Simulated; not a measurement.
Trial structure of LuCl3, not yet relaxed:

```
CELL_PARAMETERS angstrom
-2.94375 2.94375 4.22068
2.94375 -2.94375 4.22068
2.94375 2.94375 -4.22068
ATOMIC_POSITIONS crystal
Lu 0.00000 0.00000 0.00000
Cl 0.75000 0.25000 0.50000
Cl 0.25000 0.75000 0.50000
Cl 0.50000 0.50000 0.00000
```

These are results of DFT PBE, scalar-relativistic, plane waves, PAW, not measurements. Settings: cutoff 420 eV, Γ-centred mesh 4×4×4 on the computed 4-atom cell, Gaussian smearing of 0.10 eV; no spin polarisation.

The zero of energy is the elements' standard structures at the same level (Cl₂ as a molecule); no fitted shifts are applied.

Question: What does a single point on this coarse mesh give?

Answer: The pressure is -10.3 GPa (the mean over three directions, positive in compression), the largest force is 0.00 eV/Å (symmetry fixes the atoms), and the energy is −0.62 eV/atom against the elements. The shortest distance is 3.62 Å.

Question: How much does it gain on relaxing, and where does it end?

Answer: Relaxing gains about 0.93 eV/atom in 19 ionic steps and ends at −1.555 eV/atom on the finer mesh. The symmetry stays I4/mmm (No. 139). The volume per atom shrinks by 44.9 %, from 36.6 to 20.2 Å³. The shortest distance goes from 3.62 Å (Lu–Cl and Cl–Cl) to 3.00 Å (Lu–Cl and Cl–Cl). The ratio c/a of the conventional cell changes by a factor of 1.22. Conventional cell: a = 4.518 Å, c = 7.905 Å. Lu has 8 Cl at 3.00 Å and 4 Cl at 3.19 Å; around Cl on a site of symmetry -4m2 lie 4 Cl at 3.00 Å, 4 Lu at 3.00 Å and 4 Cl at 3.19 Å; Cl on a site of symmetry 4/mmm is surrounded by 8 Cl at 3.00 Å and 4 Lu at 3.19 Å.

The last run used an 8×8×8 mesh for its 4-atom cell and Gaussian smearing of 0.02 eV. The relaxation can't lower the symmetry of the start. A structure relaxed within its symmetry needn't be a true minimum.

Wall-clock times with 4 atoms in the input, where recorded: PBE single point, 2.9 s; PBE cell relaxation (3 runs), 11 to 47 s each. They ran on one thread of Arm Neoverse V2. Launch command: `dft run input.yaml --threads 1 --pin off --max-ram 2048MiB --backend cpu --events-out ev --progress --plain --runs-dir out`. Each time covers all that its run computed. The hosts were shared with other jobs. The program was a development build.
